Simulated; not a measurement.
# Cs2O: the cost of one run

Program: an electronic-structure code. Level of theory: DFT PBE, scalar-relativistic, plane waves, PAW. These are calculated values, not measurements.

2 further runs of the same task are left out: 2 set aside as unsound or not needed.

### 1 The system as given

It takes space group R-3m (No. 166, trigonal). The conventional cell has a = 4.252 Å, b = 4.252 Å, c = 22.592 Å, α = 90.00°, β = 90.00°, γ = 120.00°. Around Cs (site symmetry 3m) lie 3 O at 2.88 Å. O (site symmetry -3m) has 6 Cs at 2.88 Å as nearest neighbours.

As a file:

```
CELL_PARAMETERS angstrom
2.12593 1.22741 7.53076
-2.12593 1.22741 7.53076
0.00000 -2.45482 7.53076
ATOMIC_POSITIONS crystal
Cs 0.26628 0.26628 0.26628
Cs 0.73372 0.73372 0.73372
O 0.00000 0.00000 0.00000
```

It is the result of an earlier relaxation at this level (volume 39.30 Å³/atom; gap on the mesh: 0.54 eV).

### 2 Optical spectrum

The input, input.yaml:

```yaml
crystal:
  lattice:
    - [2.12593302, 1.2274080012, 7.5307629529]
    - [-2.12593302, 1.2274080012, 7.5307629529]
    - [0.0, -2.4548160029, 7.5307629528]
  atoms:
    - { symbol: Cs, position: [0.266275765, 0.266275765, 0.266275765] }
    - { symbol: Cs, position: [0.733724235, 0.733724235, 0.733724235] }
    - { symbol: O, position: [0.0, 0.0, 0.0] }
basis:
  ecutwfc: 420
kpoints:
  mp_grid: { grid: [12, 12, 12] }
hamiltonian:
  xc: pbe
scf:
  occupations: { method: gaussian, width: 0.02 }
  n_extra_bands: 12
output:
  forces: false
  stress: false
  eigenvalues: true
  optics: { e_range: [0, 14], sigma: 0.1, nscf_kmesh: { grid: [18, 18, 18] } }
checkpoint:
  read: start.run
  write: ck
  compress: false
  write_wavefunctions: false
  write_every: 100000
```

Started as:

```sh
$ dft run input.yaml --threads 1 --pin off --max-ram 2560MiB --backend cpu --events-out ev --progress --plain --runs-dir out
```

**Question.** How long does this run take on 1 thread of Intel Xeon 6975P-C (Granite Rapids), shared host, and how much memory does it need?

About 2.9 min, with a peak of 1.7 GiB.
